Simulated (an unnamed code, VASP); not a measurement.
Two plane-wave programs on Sn

File POSCAR:

```
Sn
1.0
    3.5443363559      0.0000000000      0.0000000000
   -1.7721681779      3.0694853237      0.0000000000
    0.0000000000      0.0000000000      3.3117392825
Sn
1
Direct
    0.0000000000      0.0000000000      0.0000000000
```

File INCAR.step1:

```
SYSTEM = Sn
PREC = Accurate ; ENCUT = 600
ISMEAR = 0 ; SIGMA = 0.1
LREAL = .False. ; LASPH = .True.
NELM = 100 ; GGA = PE
ALGO = Normal ; EDIFF = 1E-4
LWAVE = .True. ; LCHARG = .False.
```

INCAR.step2

```
SYSTEM = Sn
PREC = Accurate ; ENCUT = 600
EDIFF = 1E-7 ; ISMEAR = 0
SIGMA = 0.1 ; LREAL = .False.
LASPH = .True. ; NELM = 100
ALGO = Normal ; ISIF = 3
LWAVE = .False. ; LCHARG = .False.
METAGGA = R2SCAN ; LMIXTAU = .True.
IBRION = 2 ; NSW = 90
EDIFFG = -0.04 ; ISTART = 1
```

KPOINTS

```
Automatic mesh
0
Gamma
  6 6 6
  0 0 0
```

Input for the unnamed code:

```yaml
crystal:
  lattice:
    - [3.5443363559, 0.0, 0.0]
    - [-1.7721681779, 3.0694853237, 0.0]
    - [0.0, 0.0, 3.3117392825]
  atoms:
    - { symbol: Sn, position: [0.0, 0.0, 0.0] }
basis:
  ecutwfc: 500
kpoints:
  mp_grid: { grid: [6, 6, 6] }
hamiltonian:
  xc: r2scan
scf:
  occupations: { method: gaussian, width: 0.1 }
  lower_state_search: "off"
output:
  forces: true
  stress: true
  eigenvalues: true
relax:
  adjacent_minimum: "off"
  f_tol: 0.04
  max_steps: 70
  cell: { stress_tol: 0.4 }
```

Alike in both runs: task relaxation of cell and atoms; functional r2SCAN; k mesh 6 × 6 × 6; occupations gaussian, width 0.1 eV; no spin polarisation.

|  | VASP | unnamed code |
| --- | --- | --- |
| version | VASP 6.6.1 | unnamed code |
| potentials or method | VASP PAW PBE potentials, release 64 (Sn_d) | scalar-relativistic, plane waves, PAW |
| plane-wave cutoff (eV) | 600 | 500 |
| valence electrons in the cell | 14 | 14 |

The unnamed code gave:

| Quantity | Value |
| --- | --- |
| gap on the k mesh at the Fermi level, each at its own relaxed structure (eV) | none |
| relaxed volume (Å³/atom) | 27.90 |
| relaxed cell length with the largest relative difference (Å) | 3.134 |
| energy change over the relaxation (meV/atom) | -274 |

Q: Which values does VASP return?

A: gap on the k mesh at the Fermi level, each at its own relaxed structure (eV): none; relaxed volume (Å³/atom): 27.89; relaxed cell length with the largest relative difference (Å): 3.139; energy change over the relaxation (meV/atom): -273.

A gap of «none» marks a metal or a gap that the smearing closes.

Caveats: the volume moved by over 15 % (VASP); the PAW data sets were made with another functional, which shifts forces and pressure a little (VASP).
